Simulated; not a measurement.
**ZrSe₃ at a changed volume — electric field gradients**

The cell is an entry of the Crystallography Open Database (COD), relaxed with PBE at fixed cell and then changed (volume scaled by 0.98, ions relaxed).

```
Zr Se
1.0
     5.37369    0.00000    0.00000
     0.00000    3.74470    0.00000
    -1.22519    0.00000    9.30627
Zr Se
2 6
Direct
  0.71402 0.25000 0.34091
  0.28598 0.75000 0.65909
  0.89014 0.75000 0.16372
  0.10986 0.25000 0.83628
  0.44903 0.75000 0.17117
  0.55097 0.25000 0.82883
  0.76311 0.75000 0.55547
  0.23689 0.25000 0.44453
```

Sites (sets of like atoms) are named by element and the number of their first atom in this list.

The numbers come from a DFT calculation (PBE, plane waves and PAW, scalar-relativistic, 420 eV cutoff, Γ-centred 8×12×5 k-points, Fermi–Dirac smearing 0.02 eV).

V_zz is the principal component of the electric field gradient with the largest magnitude, η = (V_xx − V_yy)/V_zz and C_Q = eQV_zz/h. Directions are in the Cartesian axes of the cell vectors above, for the atom listed; none is given where the gradient is under 0.02 or η is above 0.95.

Q: Give the quadrupolar parameters of the distinct sites.

A: 

```
site  first atom                     first shell  V_zz (10²¹ V/m²)     η  direction of V_zz (x, y, z)
  Zr           1             8 Se at 2.73–2.86 Å              0.20  0.09              -0.47 0.00 0.88
 Se3           3  1 Se at 2.38 Å, 2 Zr at 2.75 Å              48.6  0.04               0.99 0.00 0.14
 Se5           5  1 Se at 2.38 Å, 2 Zr at 2.73 Å              47.8  0.04              0.98 0.00 -0.19
 Se7           7             4 Zr at 2.74–2.86 Å             -4.13  0.80               0.00 1.00 0.00
```

The structure holds Se–Se bonds (2.38 Å). At Se3 and Se5 V_zz points along its shortest bond, to Se (within 10°) in each case.

With no gap above 0.1 eV, as in a metal, the gradients can converge slowly in k. Without spin–orbit coupling (the program notes it for Zr) the gradients can shift by some per cent, and by up to a factor of two, as the program warns.

The relaxation (3 steps) took 5 min of wall time (5 min of CPU time) and 1.7 GiB at its peak, on 1 thread of Arm Neoverse V2 (aarch64; 8 cores open to the job, memory cap 3.0 GiB, no GPU), a shared host with a load of 1.0 a core.
